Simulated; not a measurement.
Input

```yaml
crystal:
  lattice:
    - [0.0, 1.9228496764, 1.9228496764]
    - [1.9228496764, 0.0, 1.9228496764]
    - [1.9228496764, 1.9228496764, 0.0]
  atoms:
    - { symbol: Ir, position: [0.0, 0.0, 0.0] }
hamiltonian:
  xc: r2scan
  pseudopotentials:
    kind: paw_fr
    paw:
      Ir: "pseudopotentials/Ir.paw"
basis:
  ecutwfc: 500
  fft_grid_basis: typed
kpoints:
  mp_grid: { grid: [14, 14, 14], shift: [0, 0, 0] }
magnetization:
  noncollinear: true
  spin_orbit: true
scf:
  occupations: { method: fermi_dirac, width: 0.1 }
```

and its output:

```
Engine: dft, x86_64-unknown-linux-gnu
Pseudopotentials: kind: paw_fr
Pseudopotential: Ir, paw_fr, valence charge 17, recommended cutoff 500 eV (meta_gga) 
Functional definition: r2SCAN
  parameter k0 = 0.174
  parameter k1 = 0.065
  parameter a1 = 4.9479
  exchange = r2scan_x(k0 = k0, k1 = k1, a1 = a1)
  correlation = r2scan_c
non-collinear run that drives no moment, with spin-orbit: no starting moment large enough to seed its density (crystal.atoms[].spin), no starting occupations that ask for one, no magnetisation constraint and no magnetic field, so the semilocal B_xc is pinned to zero
Crystal: 1 atoms, lattice volume = 14.219 Å³
Basis set: ecut = 500 eV, 339 PW (Γ), exchange–correlation on 80×80×80 points (64 copies of the dense FFT grid, shifted against one another)
Bands: 26, of which v1, the nominal top of the filled ones, is band 17 counted from 1 (16 counted from 0)
Symmetry: 48 space group operations + 48 with time reversal
Magnetic group: BNS 225.117 (UNI 1619), of the structure as read, at distance tolerance 2.4e-5 Å
k-points: 104 of 2744
Projection manifold: j_resolved (fully-relativistic pseudo-atomic orbitals)
Non-local potential: Ir, projectors of the file, l = 0: 3, l = 1: 4, l = 2: 4, l = 3: 2
PAW form: soft (Blöchl's): semilocal exchange-correlation on the pseudo side does not see the compensation charge
PAW frozen core: Ir, regenerated for the run's functional (the file was generated under x = pbe(κ = 0.804, μ = 0.2195149727645171), c = pbe(β = 0.06672455060314922))
PAW one-centre angular grid: Ir, 590 points (default); XC on 160 Gauss nodes
Initial density: superposition of atomic densities (chi_scale 0.1, normalization cell)
Initial wavefunctions: pseudopotential atomic-orbital guess
Functional: x = r2scan, c = r2scan; τ floored in thin density (d = 2e-4 eV/Å³)
iter 1 solved again at ethr=8.70e-4 eV; its pass at ethr=3.10e-3 eV (dr2=1.48e-1 eV) is discarded
SCF iter   1: F=—  HF=-11923.909611 eV  |F-HF|=—  |Δ(HF+E_count)|=         —  Δρ=4.18e-2  dr2=1.50e-1  dr2_τ=5.76e-3  dr2_m=0.00e0 (ungated)  ethr=8.70e-4  |M|=0.00e0 ∫|m|=0.00e0 μB  |m|>n=0.0e0 m-floor=0.0e0 τ_xc=0.0e0  β_m=0.30  ⟨swp⟩=1.5  Hψ=8390  notcnv=0
SCF iter   2: F=—  HF=-11923.924321 eV  |F-HF|=—  |Δ(HF+E_count)|=   1.47e-2  Δρ=2.53e-2  dr2=3.07e-2  dr2_τ=1.67e-3  dr2_m=0.00e0 (ungated)  ethr=8.70e-4  |M|=0.00e0 ∫|m|=0.00e0 μB  |m|>n=0.0e0 m-floor=0.0e0 τ_xc=0.0e0  β_m=0.42  ⟨swp⟩=2.9  Hψ=2335  notcnv=0
SCF iter   3: F=—  HF=-11923.932132 eV  |F-HF|=—  |Δ(HF+E_count)|=   7.81e-3  Δρ=1.07e-2  dr2=3.44e-3  dr2_τ=1.53e-4  dr2_m=0.00e0 (ungated)  ethr=1.80e-4  |M|=0.00e0 ∫|m|=0.00e0 μB  |m|>n=0.0e0 m-floor=0.0e0 τ_xc=0.0e0  β_m=0.61  ⟨swp⟩=2.6  Hψ=2405  notcnv=0  defer=26
SCF iter   4: F=—  HF=-11923.935192 eV  |F-HF|=—  |Δ(HF+E_count)|=   3.06e-3  Δρ=1.14e-3  dr2=1.78e-4  dr2_τ=5.83e-6  dr2_m=0.00e0 (ungated)  ethr=2.02e-5  |M|=0.00e0 ∫|m|=0.00e0 μB  |m|>n=0.0e0 m-floor=0.0e0 τ_xc=0.0e0  β_m=0.62  ⟨swp⟩=2.0  Hψ=1827  notcnv=0  defer=26
SCF iter   5: F=—  HF=-11923.935167 eV  |F-HF|=—  |Δ(HF+E_count)|=   2.50e-5  Δρ=2.67e-4  dr2=6.87e-6  dr2_τ=1.30e-7  dr2_m=0.00e0 (ungated)  ethr=1.05e-6  |M|=0.00e0 ∫|m|=0.00e0 μB  |m|>n=0.0e0 m-floor=0.0e0 τ_xc=0.0e0  β_m=0.81  ⟨swp⟩=2.2  Hψ=1881  notcnv=0  defer=26
SCF iter   6: F=—  HF=-11923.935179 eV  |F-HF|=—  |Δ(HF+E_count)|=   1.26e-5  Δρ=4.84e-5  dr2=2.46e-7  dr2_τ=1.21e-8  dr2_m=0.00e0 (ungated)  ethr=4.04e-8  |M|=0.00e0 ∫|m|=0.00e0 μB  |m|>n=0.0e0 m-floor=0.0e0 τ_xc=0.0e0  β_m=0.81  ⟨swp⟩=2.2  Hψ=1924  notcnv=0  defer=26
SCF iter   7: F=-11923.935179 eV  HF=-11923.935179 eV  |F-HF|=3.53e-9  |Δ(HF+E_count)|=   4.17e-8  Δρ=4.98e-6  dr2=2.56e-9  dr2_τ=7.03e-11  dr2_m=0.00e0 (ungated)  ethr=5.88e-10  |M|=0.00e0 ∫|m|=0.00e0 μB  |m|>n=0.0e0 m-floor=0.0e0 τ_xc=0.0e0  ⟨swp⟩=2.0  Hψ=2670  notcnv=0
SCF 1 converged in 7 iterations: F = -11923.935179 eV  dr2 = 2.56e-9
SCF converged after 7 iterations
Magnetization: |M| = 0.0000 μB,  M = (+0.0000, +0.0000, +0.0000) μB
Absolute magnetization: 0.0000 μB (∫|m|)
  site 0: m = (+0.0000, +0.0000, +0.0000) μB, |m| = 0.0000 μB  (R = 1.12 Å)
Free energy (F): -11923.935179 eV
Harris-Foulkes:  -11923.935179 eV  (|F-HF|=3.53e-9)
Internal energy: -11923.902881 eV  (E = F + TS)
E sigma→0 (E₀):  -11923.919030 eV
Entropy (-TS):   -0.032299 eV (-32.299 meV/atom)
Fermi energy:    25.403863 eV
--- Per-component energies (eV) ---
  E_band       = -107.307977
  E_kinetic    = 622.930100
  E_local      = -1068.988299  (includes V_loc(G=0)·N_el)
  E_nonlocal   = 65.583093
  E_hartree    = 411.280233
  E_xc         = -255.369866
  E_vxc        = -333.533158  (∫ρ·V_xc dr)
  E_paw        = -9218.325524  (= ΣΔE_a)
  E_vpaw       = -236.566849  (= ΣTr[D̂ρ^β])
  E_aug_tail   = -0.000015  (compensation charges beyond the density's cutoff)
  E_vtau       = 20.708248  (kinetic-family band-sum trace: ∫τ·v_τ [+ j·A + Jᵃ·Aᵃ] dr)
  E_ewald      = -2480.679131
  E_core_change = -0.333470  (= ΣΔE_core)
  E_smearing   = -0.032299  (= −TS)
  E_closure    = 0.000000  (closes the sum)
  Σ components = -11923.935179   (vs F -11923.935179, Δ=0.00e0)
```

The run behind this needed 18 s (wall time) on one thread (processor not recorded). The program was a development build.
